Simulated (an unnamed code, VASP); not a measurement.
ZnS in VASP and in the unnamed code

File INCAR:

```
SYSTEM = ZnS
PREC     = Accurate       ! precision mode
ENCUT    = 520            ! plane-wave cutoff, eV
EDIFF    = 1E-7           ! SCF threshold, eV
ISMEAR   = 0              ! smearing method
SIGMA    = 0.1            ! smearing width, eV
LREAL    = .False.        ! projectors in reciprocal space
LASPH    = .True.         ! aspherical terms in the spheres
NELM     = 100            ! most SCF steps
ALGO     = Normal         ! electronic algorithm
ISIF     = 2              ! what is computed and relaxed
LWAVE    = .False.        ! write WAVECAR
LCHARG   = .False.        ! write CHGCAR
LDIPOL   = .True.       
IDIPOL   = 3            
DIPOL    = 0.5 0.5 0.500
GGA      = PE             ! functional
IVDW     = 12             ! dispersion correction
NBANDS   = 16             ! bands
```

File KPOINTS:

```
regular mesh
0
Gamma
  6 6 1
  0 0 0
```

The input POSCAR:

```
ZnS
1.0
    3.8523177439      0.0000000000      0.0000000000
   -1.9261588720      3.3362050297      0.0000000000
    0.0000000000      0.0000000000     28.0000000000
Zn S
1 1
Direct
    0.3333333333      0.6666666667      0.5081071429
    0.6666666667      0.3333333333      0.4918928571
```

Input for the unnamed code:

```yaml
crystal:
  lattice:
    - [3.8523177439, 0.0, 0.0]
    - [-1.926158872, 3.3362050297, 0.0]
    - [0.0, 0.0, 28.0]
  atoms:
    - { symbol: Zn, position: [0.3333333333, 0.6666666667, 0.5081071429] }
    - { symbol: S, position: [0.6666666667, 0.3333333333, 0.4918928571] }
  periodic: [true, true, false]
basis:
  ecutwfc: 420
kpoints:
  mp_grid: { grid: [6, 6, 1] }
hamiltonian:
  xc: pbe
  dispersion: d3bj
scf:
  occupations: { method: gaussian, width: 0.1 }
output:
  forces: true
  stress: true
  eigenvalues: true
```

The cell was built by a generator and needn't be a form met in nature.

Alike in both runs: task single point; functional PBE; dispersion D3(BJ); k mesh 6 × 6 × 1; occupations gaussian, width 0.1 eV; no spin polarisation.

|  | VASP | unnamed code |
| --- | --- | --- |
| version | VASP 6.6.1 | unnamed code |
| potentials or method | VASP PAW PBE potentials, release 64 (Zn, S) | scalar-relativistic, plane waves, PAW |
| plane-wave cutoff (eV) | 520 | 420 |
| valence electrons in the cell | 18 | 18 |

The unnamed code gave:

```
gap on the k mesh at the Fermi level (eV) : 2.51
least direct gap on the mesh (eV)         : 2.51
rms of the force components (eV/Å)        : 0.278
```

Q: What did VASP give for the same quantities?

A: gap on the k mesh at the Fermi level (eV): 2.52; least direct gap on the mesh (eV): 2.52; rms of the force components (eV/Å): 0.270.

Atom by atom the forces differ by 0.008 eV/Å (rms over components).

Cost of the runs:

- unnamed code: 8.7 s of wall time on 1 thread of an Intel Xeon at 2.5 GHz (Skylake/Cascade Lake), started by `dft run input.yaml --threads 1 --pin off --max-ram 2560MiB --backend cpu --events-out ev --progress --plain --runs-dir out`.

Each time is that of a single run on a shared host, so it is rough. A run may also have computed things that aren't shown. The unnamed code was a development build.
